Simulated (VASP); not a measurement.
Wanted: the native input for a VASP 6.6.1 run.

```yaml
Task: single point
Functional: PBEsol
Potentials_or_basis: VASP PAW PBE potentials, release 64 (Cr_pv, F)
Cutoff: 520 eV
k_mesh: 6 × 6 × 4
Occupations: gaussian, width 0.05 eV
Spin: collinear spin, antiferromagnetic start
Starting_moments: "[3.0, -3.0, 0.0, 0.0, 0.0, 0.0] μB"
Hubbard_terms: Cr d U = 2 eV
Supercell_matrix: "[0, 1, 1, 1, 0, 1, 1, 1, 0]"
Further_INCAR_settings: ALGO = Fast; EDIFF = 1e-07
```

The structure of CrF2 lies in POSCAR:

```
CrF2
1.0
    2.6794490800      1.6441742900      3.7823088100
    2.6794490800     -1.6441742900      3.7823088100
    5.3641792600      0.0000000000      0.0000000000
Cr F
2 4
Direct
    0.0000000000      0.0000000000      0.0000000000
    0.5000000000      0.5000000000      0.5000000000
    0.1444500000      0.1444500000      0.5434500000
    0.6444500000      0.6444500000      0.0434500000
    0.3555500000      0.3555500000      0.9565500000
    0.8555500000      0.8555500000      0.4565500000
```

The cell comes from a database or a generator and needn't be the stable form of this composition.

One way to write it, as run:

INCAR

```
SYSTEM = CrF2
PREC = Accurate
ENCUT = 520
EDIFF = 1E-7
ISMEAR = 0
SIGMA = 0.05
LREAL = .False.
LASPH = .True.
NELM = 120
ALGO = Fast
ISIF = 2
LWAVE = .False.
LCHARG = .False.
ISPIN = 2
MAGMOM = 3 -3 0 0 0 0
LORBIT = 11
LMAXMIX = 4
LDAU = .True.
LDAUTYPE = 2
LDAUL = 2 -1
LDAUU = 2 0
LDAUJ = 0 0
LDAUPRINT = 1
GGA = PS
```

KPOINTS

```
regular mesh
0
Gamma
  6 6 4
  0 0 0
```

Potentials or basis: VASP PAW PBE potentials, release 64 (Cr_pv, F).

Command:

```console
$ cat potpaw_PBE.64/Cr_pv/POTCAR potpaw_PBE.64/F/POTCAR > POTCAR
$ mpirun -np 1 vasp_std > vasp.out
```

Results of the run:

* Pressure: 3.0 GPa
* Largest force: 1.414 eV/Å
* Band gap on the k mesh: 0.81 eV
* Net moment: 0.00 μB per cell
* Site moments: Cr +3.72, -3.72; F -0.02, +0.02 μB
* Valence electrons inside the program's atomic spheres: Cr 10.45; F 6.08

Caveat: the PAW data sets were made with another functional, which shifts forces and pressure a little.

Wall time 14 min on 1 thread of AMD EPYC 7R43 64-Core Processor (Zen 3), on a shared host, peak memory 0.32 GiB.
